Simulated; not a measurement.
Structures of CsMg3: which is lowest?

Plane-wave DFT with scalar-relativistic PAW potentials, cutoff 420 eV, Γ-centred meshes chosen by cell and gap, Gaussian smearing with energies taken to zero width. Every cell was relaxed (cell and atoms) in a run of its own, within the symmetry of its start. Functional: PBE.

Relaxed structures (starts from databases or built by putting these elements on another compound's sites):
A. P6/mmm, 4 atoms in the computed cell, a = 6.526 Å, c = 7.839 Å; sites (symmetry × multiplicity) Cs 6/mmm × 1, Mg -6m2 × 2 + 6/mmm × 1; start: built
B. Pm-3m, 4 atoms in the computed cell, a = 5.346 Å; sites (symmetry × multiplicity) Cs m-3m × 1, Mg 4/mm.m × 3; start: built

**Question.** Rank them by energy. Could pressure change the order?

**Answer.**
| structure | group | E − E(lowest) (meV/atom) | V (Å³/atom) | gap on mesh (eV) |
| --- | --- | --- | --- | --- |
| B | Pm-3m | 0.0 | 38.21 | 0.00 |
| A | P6/mmm | 423 | 72.28 | 0.00 |

B is lowest, 423 meV/atom under A. The lowest is also the densest of these, so pressure wouldn't bring one of the others in at first order. Other structures may lie lower than all of these, and vibrations aren't counted.

Spin-orbit coupling is left out, which matters for the bands of heavy elements.

Cost: of two timed runs behind this (PBE cell relaxation; inputs of 4 atoms), the shorter took 42 s of wall time and the longer 2.3 min, on one thread of Arm Neoverse V1. Launch command: `dft run input.yaml --threads 1 --pin off --max-ram 2560MiB --backend cpu --events-out ev --progress --plain --runs-dir out`. The hosts were shared with other jobs. The program was a development build.
